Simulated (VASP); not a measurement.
## A VASP 6.6.1 single-point calculation on KH

INCAR

```
METAGGA = TPSS
LWAVE = .FALSE.
LASPH = .TRUE.
NBANDS = 12
EDIFF = 1E-7
LREAL = .FALSE.
ENCUT = 520
IBRION = -1
NSW = 0
SIGMA = 0.02
BMIX = 0.0001
ISMEAR = -1
AMIX = 0.2
ISIF = 2
PREC = Accurate
NELM = 120
LCHARG = .FALSE.
```

KPOINTS

```
KPOINTS created by Atomic Simulation Environment
0
Gamma
8 8 8
0 0 0
```

POSCAR

```
K  H
 1.0000000000000000
     0.0000000000000000    3.2374002019999999    3.1042287869999998
     3.2374002019999999    0.0000000000000000    3.1042287869999998
     3.2374002019999999    3.2374002019999999    0.0000000000000000
 K   H
   1   1
Cartesian
  0.0000000000000000  0.0000000000000000  0.0000000000000000
  1.6187001010000004  1.6187001010000004  1.5521143934999999
```

The recommended PBE PAW datasets give the neutral cell 10 valence electrons.

Command

```
mpirun -np 1 vasp_std
```

Problem. Predict the outcome of this run.

Solution. It converged. Results: gap between bands v and c on the k mesh 4.11 eV; least direct gap on the k mesh 4.28 eV; pressure -0.7 GPa. Band v is the last that the valence electrons fill when counted band by band, and c is the next.

OSZICAR

```
N       E                     dE             d eps       ncg     rms          rms(c)
DAV:   1     0.208611079660E+03    0.20861E+03   -0.50678E+05  1416   0.238E+06
DAV:   2     0.566317406323E+02   -0.15198E+03   -0.13989E+03  2640   0.390E+02
DAV:   3    -0.602751798878E+02   -0.11691E+03   -0.11097E+03  2572   0.180E+02
DAV:   4    -0.653402016624E+01    0.53741E+02   -0.33129E+02  2596   0.128E+02
DAV:   5    -0.390167425269E+01    0.26323E+01   -0.11736E+02  2548   0.533E+01    0.101E+02
DAV:   6    -0.396776946888E+02   -0.35776E+02   -0.13602E+02  1880   0.171E+02    0.238E+01
DAV:   7    -0.111907993433E+02    0.28487E+02   -0.12507E+02  1996   0.531E+01    0.223E+01
DAV:   8    -0.112821729711E+02   -0.91374E-01   -0.23111E-01  1660   0.315E+00    0.182E+01
DAV:   9    -0.112343126044E+02    0.47860E-01   -0.35079E-01  1784   0.237E+00    0.207E+00
DAV:  10    -0.112646372588E+02   -0.30325E-01   -0.98555E-02  1720   0.147E+00    0.320E+00
...
DAV:  15    -0.112706555843E+02    0.53755E-04   -0.66532E-05  1788   0.532E-02    0.442E-02
DAV:  16    -0.112706914365E+02   -0.35852E-04   -0.13242E-04  1584   0.680E-02    0.223E-02
DAV:  17    -0.112706899944E+02    0.14421E-05   -0.28356E-06  2104   0.120E-02    0.808E-03
DAV:  18    -0.112706935113E+02   -0.35169E-05   -0.38373E-05  1564   0.347E-02    0.727E-02
DAV:  19    -0.112706951875E+02   -0.16762E-05   -0.78544E-07  1772   0.560E-03    0.212E-02
DAV:  20    -0.112706954848E+02   -0.29726E-06   -0.46035E-08  1836   0.137E-03    0.122E-02
DAV:  21    -0.112706958602E+02   -0.37540E-06   -0.10067E-07  1660   0.200E-03    0.312E-03
DAV:  22    -0.112706961049E+02   -0.24471E-06   -0.73174E-08  1612   0.167E-03    0.158E-03
DAV:  23    -0.112706961594E+02   -0.54516E-07   -0.12005E-08  1540   0.704E-04
   1 F= -.11270696E+02 E0= -.11270696E+02  d E =-.107883E-12
```

On sound settings PBE gives a gap of 3.52 eV on its mesh and a pressure of -0.7 GPa for the intended cell.

Timing: the VASP run behind this (2 atoms in its input) took 5.3 min of wall time on one MPI rank of Intel Xeon Platinum 8488C. The host was shared with other jobs.
